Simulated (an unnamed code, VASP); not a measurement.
## HfS2: VASP beside the unnamed code

File INCAR:

```
SYSTEM = HfS2
PREC = Accurate
ENCUT = 520
EDIFF = 1E-6
ISMEAR = 0
SIGMA = 0.04
LREAL = .FALSE.
LASPH = .TRUE.
NELM = 100
ALGO = Normal
ISIF = 2
LWAVE = .FALSE.
LCHARG = .TRUE.
LDIPOL = .TRUE.
IDIPOL = 3
DIPOL = 0.5 0.5 0.405
LELF = .TRUE.
LVHAR = .TRUE.
LVACPOTAV = .TRUE.
NBANDS = 18
```

KPOINTS

```
Automatic mesh
0
G
  12 12 1
  0 0 0
```

POSCAR

```
HfS2
1.0
    3.5388401855      0.0000000000      0.0000000000
   -1.7694200928      3.0647255006      0.0000000000
    0.0000000000      0.0000000000     22.2800000000
S Hf
2 1
Direct
    0.3333333333      0.6666666667      0.3401704493
    0.6666666667      0.3333333333      0.4708875284
    0.0000000000      0.0000000000      0.4051699843
```

Input for the unnamed code:

```yaml
crystal:
  lattice:
    - [3.5388401855, 0.0, 0.0]
    - [-1.7694200928, 3.0647255006, 0.0]
    - [0.0, 0.0, 22.28]
  atoms:
    - { symbol: S, position: [0.3333333333, 0.6666666667, 0.3401704493] }
    - { symbol: Hf, position: [0.0, 0.0, 0.4051699843] }
    - { symbol: S, position: [0.6666666667, 0.3333333333, 0.4708875284] }
basis:
  ecutwfc: 420
kpoints:
  mp_grid: { grid: [12, 12, 1] }
hamiltonian:
  xc: lda
scf:
  occupations: { method: gaussian, width: 0.04 }
  n_extra_bands: 7
  max_iter: 160
output:
  forces: true
  eigenvalues: true
  write_density: true
  write_potential: true
  elf: true
  volumetric_format: npy
efield:
  axis: 3
  dipole_correction: true
```

Alike in both runs: task single point; functional LDA; k mesh 12 × 12 × 1; occupations gaussian, width 0.04 eV; no spin polarisation.

|  | VASP | unnamed code |
| --- | --- | --- |
| version | VASP 6.6.1 | unnamed code |
| potentials or method | VASP PAW LDA potentials, release 64 (S, Hf_pv) | scalar-relativistic, plane waves, PAW |
| plane-wave cutoff (eV) | 520 | 420 |
| valence electrons in the cell | 22 | 38 |

VASP gave:

```
gap on the k mesh at the Fermi level (eV) : 0.89
least direct gap on the mesh (eV)         : 1.87
rms of the force components (eV/Å)        : 0.082
```

Problem. What did the unnamed code give for the same quantities?

Solution. gap on the k mesh at the Fermi level (eV): 0.86; least direct gap on the mesh (eV): 1.84; rms of the force components (eV/Å): 0.072.

The two sets of potentials don't hold the same shells in valence. The unnamed code warned: «xc_potential_rough_in_thin_density».

Caveats: spin-orbit coupling is left out, which moves the levels of the heavy elements. A hybrid or GW would open this gap; LDA tends to underestimate it.

Run times:

- unnamed code: 5.6 s of wall time on 2 threads of an Intel Xeon Platinum 8488C (Sapphire Rapids), started by `dft run input.yaml --threads 2 --pin off --max-ram 5120MiB --backend cpu --events-out ev --progress --plain --runs-dir out`.

Each time is that of a single run on a shared host, so it is rough. A run may also have computed things that aren't shown. The unnamed code was a development build. These times show the scale of the cost.
